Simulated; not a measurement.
## Structure search for ZrNbTe₃

Method: DFT PBE, scalar-relativistic, plane waves, PAW. All cells share a 420 eV cutoff and Γ-centred k meshes spaced at most about 0.3 Å⁻¹ (about 0.25 or finer for metals, 2π included). Spin is collinear.

The zero of energy is the elements' standard structures at the same level; no fitted shifts are applied.

These are static total energies at zero pressure. Larger cells and other orderings weren't all tried, so the list isn't exhaustive. No dispersion correction is applied, so the spacing and binding between layers, chains or molecules are poorly described (P4mm), and this can change margins and order among such cells. These runs have no spin–orbit coupling, which can matter for Te. The reference form of Te is held partly by dispersion forces, which this level lacks. The magnetic state reached may not be the lowest.

Invented guesses were relaxed alike, and ends that match in structure, energy and magnetic state were merged. ΔE counts from the first row. Coordination counts Te atoms around Nb and Zr (those within 1.25 times the shortest such distance or 1.15 times the sum of covalent radii; a plus sign parts nearer from farther groups; the shortest distance is added where it is long for a bond). The ends were matched against large subsets of the Crystallography Open Database and the Materials Project, so a missing match doesn't prove that a structure is unreported.

```tsv
#	reached from	type and space group	atoms	Å³/atom	coordination	ΔE (meV/atom)	gap on mesh (eV)	moments	in databases
1	RbNbO3 type (P4mm)	P4mm (No. 99)	5	39.1	Zr 1+4, Nb 4	0	0.00	parallel, 1.7 μB	no match
2	KNbO3 type (Pm-3m)	cubic perovskite, Pm-3m (No. 221)	5	31.2	Zr 12 from 3.8 Å, Nb 6	471	0.00	parallel, 1.7 μB	no match
3	random cell	R-3m (No. 166)	5	32.2	Zr 6, Nb 6	525	0.00	parallel, 2.8 μB	no match
4	KMgH3 type (Pm-3m)	cubic perovskite, Pm-3m (No. 221)	5	34.0	Zr 6, Nb 12 from 3.9 Å	558	0.00	parallel, 3.2 μB, with smaller opposite ones on Te	no match
5	random cell	P-62m (No. 189)	5	34.2	Zr 6, Nb 12 from 3.9 Å	863	0.00	parallel, 0.8 μB	no match
```

The lowest: Space group P4mm (No. 99), tetragonal, a = 5.175 Å, c = 7.293 Å. Zr is surrounded by 1 Te at 2.61 Å, 4 Te at 2.86 Å and 4 Nb at 3.66 Å; Nb is surrounded by 4 Te at 2.90 Å and 4 Zr at 3.66 Å; around Te on a site of symmetry 4mm lies 1 Zr at 2.61 Å; Te on a site of symmetry 2mm has 2 Zr at 2.86 Å and 2 Nb at 2.90 Å. Its energy over the elements is −0.03 eV/atom. The formation energy is too near zero to say whether this cell lies below the elements. An observed structure of this formula, if there is one, may be missing.

```
Zr Nb Te
1.0
     5.17522    0.00000    0.00000
     0.00000    5.17522    0.00000
     0.00000    0.00000    7.29310
Zr Nb Te
1 1 3
Direct
  0.50000 0.50000 0.29246
  0.00000 0.00000 0.27904
  0.50000 0.50000 0.93391
  0.50000 0.00000 0.45949
  0.00000 0.50000 0.45949
```

The second: Space group Pm-3m (No. 221), cubic, a = 5.381 Å. Around Zr lie 12 Te at 3.81 Å; Nb is surrounded by 6 Te at 2.69 Å; Te is surrounded by 2 Nb at 2.69 Å, 4 Zr at 3.81 Å and 8 Te at 3.81 Å. Counting Te atoms around Nb and Zr, the first has Zr 1+4, Nb 4 and the second has Zr 12 from 3.8 Å, Nb 6. Cells relaxed within their symmetry can be saddle points.

```
Zr Nb Te
1.0
     5.38120    0.00000    0.00000
     0.00000    5.38120    0.00000
     0.00000    0.00000    5.38120
Zr Nb Te
1 1 3
Direct
  0.00000 0.00000 0.00000
  0.50000 0.50000 0.50000
  0.00000 0.50000 0.50000
  0.50000 0.00000 0.50000
  0.50000 0.50000 0.00000
```

Some structure types and database cells were kept out of the candidates from the start, so a known form may be missing.
